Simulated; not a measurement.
NdTe: rattling a relaxed structure

The cell was reached from a generator's guess, though it ends in a space group that the part of the Crystallography Open Database at hand lists for this formula.

Level of theory: DFT PBE, scalar-relativistic, plane waves, PAW, and for the lanthanide a 4f-in-core norm-conserving potential. Settings: cutoff 660 eV, Γ-centred mesh 12×12×12 on the computed 2-atom cell, Gaussian smearing of 0.10 eV; no spin polarisation.

The cell below (2 atoms, space group Fm-3m (No. 225)) is relaxed within its symmetry.

```cif
data_structure
_symmetry_space_group_name_H-M 'P 1'
_symmetry_Int_Tables_number 1
_cell_length_a 4.4926
_cell_length_b 4.4926
_cell_length_c 4.4926
_cell_angle_alpha 60.000
_cell_angle_beta 60.000
_cell_angle_gamma 60.000
_cell_volume 64.12
loop_
_atom_site_label
_atom_site_type_symbol
_atom_site_fract_x
_atom_site_fract_y
_atom_site_fract_z
_atom_site_occupancy
Nd1 Nd 0.50000 0.50000 0.50000 1
Te1 Te 0.00000 0.00000 0.00000 1
```

For the test a repeat of it with 8 atoms (edges 4.49, 7.78, 7.78 Å) was strained at random (σ = 1.5 % a component), the atoms were moved at random (σ = 0.15 Å), and all was relaxed again on a coarse 6×4×4 mesh (in the run’s order of axes) with 0.20 eV smearing, with no symmetry imposed.

Spin–orbit coupling, which can matter for Te, is left out. An odd number of valence electrons (the lanthanide is held trivalent, its 4f shell in the core) allows no gap without spin; another valence of the lanthanide, a larger cell or a magnetic state could open one.

Q: Does it come back?

A: It returns, within 1 meV/atom of the unmoved cell on that mesh and with the same symmetry when read at 0.1 Å (Pmmn at 0.01 Å, so small strains and shifts remain). So it is stable against the distortions that fit this cell and that this random move excites. Modes that don't fit the cell aren't tested.

The lanthanide is trivalent by construction, without f bands, f moments or other valences.

Wall time of the runs, where recorded: PBE single point (8 atoms), 17 s; PBE cell relaxation (2 runs, 2 to 8 atoms), 13 s to 5.9 min each. They ran on one thread of AMD EPYC 9R45 (Zen 5). Launch command: `dft run input.yaml --threads 1 --pin off --max-ram 2816MiB --backend cpu --events-out ev --progress --plain --runs-dir out`. The times give a sense of scale, and aren't a controlled comparison. The hosts were shared, and the program was a development build.
